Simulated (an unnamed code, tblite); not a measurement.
## A script for Al2SbP (GFN1-xTB)

These are simulated results from tblite 0.8.0, not measurements. The cell was built from a prototype and was relaxed with r2SCAN in plane waves (unnamed code). It may be hypothetical. All runs are without spin polarisation.

Space group P-4m2 (No. 115), tetragonal; a = 4.114 Å, c = 5.833 Å in the conventional setting, 24.68 Å³ an atom. P is surrounded by 4 Al at 2.43 Å; Al is surrounded by 2 P at 2.43 Å and 2 Sb at 2.62 Å; Sb is surrounded by 4 Al at 2.62 Å.

tblite solves periodic systems at the zone centre alone, so the script builds a cluster of 2×2×2 conventional cells (32 atoms), which folds in a coarse mesh of k points.

The script, run.py:

```python
import json
from ase import Atoms
from ase.build import make_supercell
from ase.units import Bohr, GPa, Hartree
from tblite.interface import Calculator

atoms = Atoms(['P', 'Al', 'Sb', 'Al'],
              cell=[[4.11379, 0.0, -0.0], [0.0, 4.11379, 0.0], [-0.0, 0.0, 5.832622]],
              scaled_positions=[[-0.0, 0.0, -0.0], [-0.0, 0.5, 0.777589], [0.5, 0.5, 0.5], [0.5, 0.0, 0.222411]],
              pbc=True)
cluster = make_supercell(atoms, [[2, 0, 0], [0, 2, 0], [0, 0, 2]])
calc = Calculator('GFN1-xTB', cluster.numbers, cluster.positions / Bohr, lattice=cluster.cell[:] / Bohr, periodic=cluster.pbc)
calc.set('temperature', 0.02 / Hartree)
calc.set('max-iter', 150)
res = calc.singlepoint()
levels = res.get('orbital-energies') * Hartree
nv = round(res.get('orbital-occupations').sum() / 2)
cells = len(cluster) // len(atoms)
out = {'energy_per_cell': res.get('energy') * Hartree / cells, 'homo': levels[nv - 1], 'lumo': levels[nv],
       'stress': (-res.get('virial') * Hartree / cluster.get_volume() / GPa).tolist(), 'charges': res.get('charges')[:len(atoms)].tolist(), 'electrons': 2 * nv / cells}
json.dump(out, open('results.json', 'w'))
for key, value in out.items():
    print(key, value)
```

Command: `python run.py`.

What it printed:

```
------------------------------------------------------------
  cycle        total energy    energy error   density error
------------------------------------------------------------
      1     -61.04801055463  -6.1049046E+01   4.7621818E-01
      2     -51.69314647728   9.3548641E+00   6.3684796E-01
      3     -62.22604605970  -1.0532900E+01   2.8002086E-01
      4     -62.79028679844  -5.6424074E-01   7.2301149E-02
      5     -62.86881014389  -7.8523345E-02   1.2611227E-02
      6     -62.86820557505   6.0456884E-04   7.7718280E-03
      7     -62.86809601365   1.0956140E-04   4.4461582E-03
      8     -62.86880709975  -7.1108610E-04   1.5102735E-03
      9     -62.86881323207  -6.1323223E-06   9.2457945E-04
     10     -62.86881598368  -2.7516095E-06   1.9486092E-04
     11     -62.86881597704   6.6407608E-09   1.9237836E-04
     12     -62.86881595786   1.9187077E-08   1.6867772E-04
     13     -62.86881596698  -9.1236103E-09   8.0583137E-05
     14     -62.86881599367  -2.6688994E-08   2.6158121E-06
------------------------------------------------------------

energy_per_cell -213.84345261232568
homo -8.216467940433779
lumo -8.216467806175467
stress [[1.3938138381697773, -8.829189325855333e-08, -1.5337814564193489e-07], [-8.829189306390544e-08, 1.3938128026359375, -1.6054899549827412e-07], [-1.533781459197175e-07, -1.605489955789108e-07, -2.4533677577268804]]
charges [-0.16252461685550024, -0.0175488715855614, 0.1976253544385096, -0.017540575099641575]
electrons 16.0
```

The cycle table is in hartree for the whole cluster, and the lines after it are in eV (the energy for one cell). The printed stress is in GPa and positive in compression, and the pressure is its mean diagonal.

GFN1-xTB gives no gap at the points read. On the same cell, plane-wave PBE (unnamed code, 6×6×4 k points and the special points) gives a gap of 0.66 eV and r2SCAN a gap of 0.97 eV; on shared hosts these took about 5.8 and 15 core-seconds on the 4-atom cell. Spin-orbit coupling, left out in all these runs, can cut or reorder the gap by tenths of an eV, up to about 1 eV with Pb or Bi. This method closes a gap that PBE finds, a failure in kind.

The same script was run on cells scaled at fixed shape and fractional coordinates:

```
volume (Å³/atom)  energy (meV/atom)  pressure (GPa, positive in compression)  gap (eV)
           21.72              100.3                                    12.05      0.00
           23.20               22.5                                     5.05      0.00
           24.68                0.0                                     0.11      0.00
           26.16               15.7                                    -3.30      0.00
           27.64               57.7                                    -5.64      0.00
```

A Birch-Murnaghan fit puts the minimum at 24.72 Å³/atom, 0.2 % above the given cell, with a bulk modulus of 67.5 GPa at fixed shape.

xTB was fitted mostly to molecules, and a small cluster samples few k points, so gaps, pressures and kinks along a curve can be far from a solid's.

Spin-orbit coupling is left out, which matters wherever the heavy atoms make up the band edges.
